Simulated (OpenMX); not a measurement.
The system is DyN.

```
Dy N
1.0
     0.00000    2.70092    2.70092
     2.70092    0.00000    2.70092
     2.70092    2.70092    0.00000
Dy N
1 1
Direct
  0.00000 0.00000 0.00000
  0.25000 0.25000 0.25000
```

The cell comes from a database or a generator and needn't be the stable form of this composition.

Base run:

```yaml
Program: OpenMX 3.8.5
Functional: PBE
Potentials_or_basis: OpenMX 2013 PBE set, Dy8.0-s3p2d2f1, N6.0-s2p2d1, grid cutoff 400 Ry
k_mesh: 7 × 7 × 7
Occupations: fermi-dirac, width 0.05 eV
Spin: collinear spin, ferromagnetic start
Starting_moments: "[6.5, 0.0] μB"
```

Its results: band gap on the k mesh 0.58 eV, indirect (least direct gap 0.65 eV); pressure -10.1 GPa; net moment 5.00 μB per cell.

The run is repeated on the same cell with these changes: spin from collinear spin, ferromagnetic start to collinear spin, zero start; moments at the start from [6.5, 0.0] to [0.0, 0.0]. What comes out?

Band gap on the k mesh none (metal or under the smearing width); pressure -9.4 GPa; net moment 0.00 μB per cell.

Caveats: the magnetic or orbital state may not be the lowest; spin-orbit coupling is left out, which moves the levels of the heavy elements; the basis of atomic orbitals isn't converged, which shifts pressures, moduli and gaps; without U or exact exchange the f levels are misplaced, which can close gaps and shift moments and volumes; an odd mesh through Γ misses points on the zone boundary, where band edges often lie (some runs).

Cost: of two timed runs behind this (PBE single point; inputs of 2 atoms), the shorter took 4.4 min of wall time and the longer 5.9 min, on one thread of Arm Neoverse V1. Launch command: `openmx DyN.dat -nt 1 > DyN.std`. The hosts were shared, so the times are rough.
